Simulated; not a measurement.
Level of theory: DFT PBE, scalar-relativistic, plane waves, PAW. Settings: cutoff 420 eV, Γ-centred meshes spaced at most about 0.3 Å⁻¹, and about 0.25 Å⁻¹ or finer for metals (2π included), Gaussian smearing. No spin polarisation.

Temperature and zero-point effects are left out.

Question: Order these relaxed structures of Zr2PdS3 by energy, lowest first, with the energy over the lowest of them.
A.

```xyz
6
Lattice="3.6356 0.0000 0.0000 0.0000 3.6356 0.0000 0.0000 0.0000 7.7874" Properties=species:S:1:pos:R:3 pbc="T T T"
Zr    1.8178    0.0000    2.1664
Zr    0.0000    1.8178    5.6210
Pd    1.8178    1.8178    0.0000
S     0.0000    0.0000    0.0000
S     1.8178    0.0000    4.8822
S     0.0000    1.8178    2.9052
```

B.

```xyz
6
Lattice="3.2432 0.0000 0.0000 0.0000 3.2432 0.0000 0.0000 0.0000 9.6292" Properties=species:S:1:pos:R:3 pbc="T T T"
Zr    1.6216    1.6216    3.0687
Zr    1.6216    1.6216    6.5605
Pd    1.6216    1.6216    0.0000
S     0.0000    0.0000    7.8814
S     0.0000    0.0000    1.7478
S     0.0000    0.0000    4.8146
```

C.

```xyz
6
Lattice="6.4338 0.0000 0.0000 -3.2169 5.5718 0.0000 0.0000 0.0000 3.4993" Properties=species:S:1:pos:R:3 pbc="T T T"
Zr    0.0000    3.7145    0.0000
Zr    3.2169    1.8573    0.0000
Pd    0.0000    0.0000    0.0000
S     3.2169    0.0000    1.7496
S    -1.6084    2.7859    1.7496
S     1.6084    2.7859    1.7496
```

Answer: A (0 meV/atom), B (261 meV/atom), C (444 meV/atom). Forms: A P-4m2; B P4/mmm; C P6/mmm. Counting S atoms around Pd and Zr (those within 1.25 times the shortest such distance or 1.15 times the sum of covalent radii, 1.27 where that leaves under three; the shortest distance is added where it exceeds 1.18 times the sum of covalent radii): A has Zr 7, Pd 4; B has Zr 8, Pd 8 from 2.9 Å; C has Zr 6, Pd 12 from 3.7 Å. All come from invented guesses.

Cells relaxed within their symmetry can be saddle points. Some types were kept out of the candidates beforehand, so the set may lack a known form.
